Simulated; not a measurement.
Relaxing Hf2S

All numbers below come from DFT PBE, scalar-relativistic, plane waves, PAW. Cutoff 420 eV, Γ-centred k mesh, Gaussian smearing, no spin polarisation in the final step.

Hf2S was placed on the Cu2Sb structure type (P4/nmm, No. 129), with S in place of Sb, Hf in place of Cu, at a guessed volume.

```xyz
6
Lattice="4.1775 0.0000 0.0000 0.0000 4.1775 0.0000 0.0000 0.0000 6.3741" Properties=species:S:1:pos:R:3 pbc="T T T"
Hf    0.0000    0.0000    0.0000
Hf    2.0888    2.0888    0.0000
Hf    0.0000    2.0888    1.7210
Hf    2.0888    0.0000    4.6531
S     0.0000    2.0888    4.4618
S     2.0888    0.0000    1.9122
```

Cell and atoms relax at zero pressure; the relaxation can't lower the symmetry of the start. After a coarse first stage the cell is made exact in the group found at 0.06 Å.

Formation energies are uncorrected and refer to the elements' standard structures at the same level.

(1) Describe the relaxed structure.

(2) What are its volume, energy, density and gap?

## Answers

(1) It keeps P4/nmm (No. 129), but not the shape of the type it started on. Conventional cell: a = 3.862 Å, c = 7.256 Å. Hf on Wyckoff site a (2 atoms of the primitive cell) has 4 Hf at 2.73 Å, 4 S at 2.77 Å and 4 Hf at 3.26 Å; Hf on Wyckoff site c (2 atoms of the primitive cell) is coordinated by 1 S at 2.64 Å and 4 S at 2.81 Å; around S lie 9 Hf at 2.64–2.81 Å.

```xyz
6
Lattice="3.8616 0.0000 0.0000 0.0000 3.8616 0.0000 0.0000 0.0000 7.2559" Properties=species:S:1:pos:R:3 pbc="T T T"
Hf    0.0000    0.0000    0.0000
Hf    1.9308    1.9308    0.0000
Hf    0.0000    1.9308    2.6316
Hf    1.9308    0.0000    4.6244
S     0.0000    1.9308    5.2716
S     1.9308    0.0000    1.9843
```

(2) The volume per atom is 18.03 Å³. The density is 11.94 g/cm³ and the energy over the elements is -0.57 eV/atom. The gap on the 10×10×6 mesh is 0 eV (a metal).

The final run used a 10×10×6 mesh on its 6-atom cell and 0.10 eV smearing. The k mesh leaves about 4 meV/atom of noise in metals. Spin–orbit coupling is left out. A structure relaxed within its symmetry needn't be a true minimum.

Cost: 3 runs of about 6.1 core-minutes in all, on Intel Xeon Platinum 8375C (Ice Lake) (shared hosts).